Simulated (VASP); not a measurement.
CuO:

```
CELL_PARAMETERS angstrom
2.83633 0.00000 0.00000
-1.41816 2.45633 0.00000
0.00000 0.00000 2.76811
ATOMIC_POSITIONS crystal
Cu 0.00000 0.00000 0.00000
O 0.66667 0.33333 0.50000
```

Measurements of this composition are mostly on another form, of space group No. 15.

* Program: VASP 6.6.1
* Task: relaxation of cell and atoms
* Functional: PBE
* Potentials or basis: VASP PAW PBE potentials, release 54 (Cu, O)
* Cutoff: 600 eV
* k mesh: 11 × 11 × 10
* Occupations: fermi-dirac, width 0.05 eV
* Spin: no spin polarisation

At the start: pressure -0.1 GPa; volume 9.64 Å³/atom.

Question: How do energy, volume and symmetry change on relaxing?

Answer: Over 5 steps the energy falls by 9.7 meV/atom and the volume is 9.70 Å³/atom (+0.6 %); space group P-6m2 (No. 187, to 0.05 Å).

Step by step:
```csv
step,energy change (eV),largest force (eV/Å),pressure (GPa),volume (Å³)
1,0.0000,0.0000,-0.08,19.29
2,-0.0167,0.0000,1.14,19.27
3,-0.0188,0.0000,1.49,19.25
4,-0.0190,0.0000,-1.07,19.53
5,-0.0194,0.0000,-0.13,19.40
```

Final structure:
```cif
data_structure
_symmetry_space_group_name_H-M 'P 1'
_symmetry_Int_Tables_number 1
_cell_length_a 2.8859
_cell_length_b 2.8859
_cell_length_c 2.6890
_cell_angle_alpha 90.000
_cell_angle_beta 90.000
_cell_angle_gamma 120.000
_cell_volume 19.40
loop_
_atom_site_label
_atom_site_type_symbol
_atom_site_fract_x
_atom_site_fract_y
_atom_site_fract_z
_atom_site_occupancy
Cu1 Cu 0.00000 0.00000 0.00000 1
O1 O 0.66667 0.33333 0.50000 1
```

Caveat: an odd number of electrons without spin polarisation forces a metal; a magnetic or distorted state may lie lower; the run has no spin polarisation.

Cost: the PBE cell relaxation behind this (2 atoms in its input) took 30 s on one MPI rank of Intel Xeon 6975P-C (Granite Rapids). Launch command: `mpirun -np 1 vasp_std > vasp.out`. The host was shared with other jobs, which can slow a run.
